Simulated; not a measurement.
Crystal: WC.

```xyz
2
Lattice="1.6403 -2.1180 0.0000 1.6403 2.1180 0.0000 0.0000 0.0000 4.3094" Properties=species:S:1:pos:R:3 pbc="T T T"
W     1.6403    0.0000    2.1547
C     0.0000    0.0000    0.0000
```

The cell was built by a generator and needn't be a form met in nature.

Base run:

- Program: an electronic-structure code
- Functional: revPBE
- Potentials or basis: built-in PAW
- Cutoff: 420 eV (not typed: the program's choice for these potentials)
- k mesh: 10 × 10 × 6
- Occupations: fermi-dirac, width 0.05 eV
- Spin: no spin polarisation

Its results: band gap on the k mesh none (metal or under the smearing width); pressure -30.3 GPa.

The run is repeated on the same cell with these changes: functional from revPBE to RPBE. What comes out?

Band gap on the k mesh none (metal or under the smearing width); pressure -29.5 GPa.

Caveats: the pressure on the cell as given is tens of GPa; spin-orbit coupling is left out, which moves the levels of the heavy elements; the PAW data sets come from PBE, with cores solved anew for the run's functional, which leaves a small shift of forces and pressure.

Wall times with 2 atoms in the input: revPBE band structure, 1.1 s; RPBE band structure, 1.1 s. They ran on 2 threads of AMD EPYC 9R45 (Zen 5). Each time covers all that its run computed. The hosts were shared with other jobs. The program was a development build.
